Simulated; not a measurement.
rocksalt-structured PaTe

The computed numbers are results of PBE, scalar-relativistic (collinear spin) in a plane-wave PAW code at 420 eV, Γ-centred 10×10×10 mesh, 0.05 eV Gaussian smearing; PAW files: the program's generated set soft_2.

```
Pa Te
1.0
     0.00000    3.07111    3.07111
     3.07111    0.00000    3.07111
     3.07111    3.07111    0.00000
Pa Te
1 1
Direct
  0.50000 0.50000 0.50000
  0.00000 0.00000 0.00000
```

The cell was built from a prototype; rock salt is the usual structure of such lanthanide and actinide compounds.

Magnetic state: ferromagnetic, site spin moments Pa 0.65 μB.

Cell and atoms are those of this level's equilibrium.

The cell has space group Fm-3m (read at 0.01 Å). In it the stress is 0.00, 0.00, 0.00, 0.00, 0.00, 0.00 GPa and the largest force component 0.000 eV/Å. Each change below starts from this cell, without further relaxation. Stress is in GPa, positive in compression, in the order xx, yy, zz, yz, xz, xy; energies are counted from the cell above and are free energies with the smearing's entropy, which match forces and stress in a metal.

Task: What happens when atom 2 (Te) is moved by 0.20 Å along x?

Result: The energy changes by 173.7 meV per cell, and the force on it along the shift is -1.801 eV/Å (−F/u = 9.00 eV/Å²). Stress: 4.53, -0.12, -0.12, 0.00, 0.00, 0.00. Spin moments: Pa 0.62 μB.
```tsv
atom	Fx (eV/Å)	Fy	Fz
Pa1	1.801	0.000	0.000
Te2	-1.801	0.000	0.000
```
In a harmonic crystal the energy would rise by −½F·u = ½ × 9.00 × 0.20² eV = 180.1 meV, close to the run's value; the rest is anharmonic or numerical.

Task: What happens when atom 1 (Pa) is moved by 0.08 Å along y?

Result: The energy changes by 27.0 meV per cell, and the force on it along the shift is -0.678 eV/Å (−F/u = 8.47 eV/Å²). Stress: -0.02, 0.71, -0.02, 0.00, 0.00, 0.00.
```
atom  Fx (eV/Å)      Fy     Fz
 Pa1      0.000  -0.678  0.000
 Te2      0.000   0.678  0.000
```
In a harmonic crystal the energy would rise by −½F·u = ½ × 8.47 × 0.08² eV = 27.1 meV, which matches.

Task: What stress follows from an engineering strain of 1 % in zz, atoms carried along?

Result: -0.09, -0.09, -2.21, 0.00, 0.00, 0.00 GPa; the energy changes by 4.1 meV per cell.
The change of the stress over the strain gives a clamped-atom stiffness of about 221 GPa for this component, a secant value that lies under the elastic constant in tension and over it in compression, by several per cent for each per cent of strain.
In a harmonic crystal the energy would rise by V(½Cε² − σ₀ε), with σ₀ the stress of the unstrained cell, = 4.0 meV, which matches.

Task: What stress follows from an engineering strain of 3 % in xz, atoms carried along?

Result: -0.06, -0.03, -0.06, 0.00, 0.17, 0.00 GPa; the energy changes by -1.0 meV per cell. Spin moments: Pa 0.63 μB.
The stress changes with the wrong sign for a stable crystal (a clamped-atom constant of about -5.6 GPa), so the cell is unstable against this strain on this mesh; in a metal a finer mesh can change the sign.

Task: All atoms and the cell are disturbed at random:
```
CELL_PARAMETERS angstrom
-0.04127 3.11220 3.06579
2.96659 0.03794 2.98658
3.03583 3.10223 -0.03130
ATOMIC_POSITIONS crystal
Pa 0.54334 0.47229 0.49259
Te 0.95666 0.02771 0.00741
```
Give the energy change, the stress and the forces.

Result: 483.1 meV per cell; stress 9.53, 4.20, 3.27, -0.80, 0.48, 2.31 GPa. Spin moments: Pa 0.53 μB.
```
atom  Fx (eV/Å)      Fy      Fz
 Pa1      2.162  -1.723  -0.918
 Te2     -2.162   1.723   0.918
```

Task: All atoms and the cell are disturbed at random:
```
CELL_PARAMETERS angstrom
0.04315 3.10000 3.09162
3.10090 0.04485 3.08992
3.08210 3.07950 0.06365
ATOMIC_POSITIONS crystal
Pa 0.49074 0.51464 0.46895
Te 0.00926 0.98536 0.03105
```
Give the energy change, the stress and the forces.

Result: 316.9 meV per cell; stress 1.03, 7.29, 0.73, 0.51, 0.30, -0.96 GPa. Spin moments: Pa 0.57 μB.
```
atom  Fx (eV/Å)      Fy      Fz
 Pa1      0.802   2.307  -0.185
 Te2     -0.802  -2.307   0.185
```

Spin–orbit coupling, which matters for such heavy elements, is left out. The run wasn't fully tested for a lower electronic state. Site moments are of spin, integrated over atomic spheres. A displaced or strained copy of the relaxed cell lay 0.5 meV/atom lower, so on this mesh the structure isn't a minimum; in a metal a finer mesh can change so small a difference.

Timing: 7 timed runs behind this (inputs of 2 atoms) took 6.8 to 69 s of wall time each (median 7.7 s), on 2 threads (processor not recorded). The program was a development build.
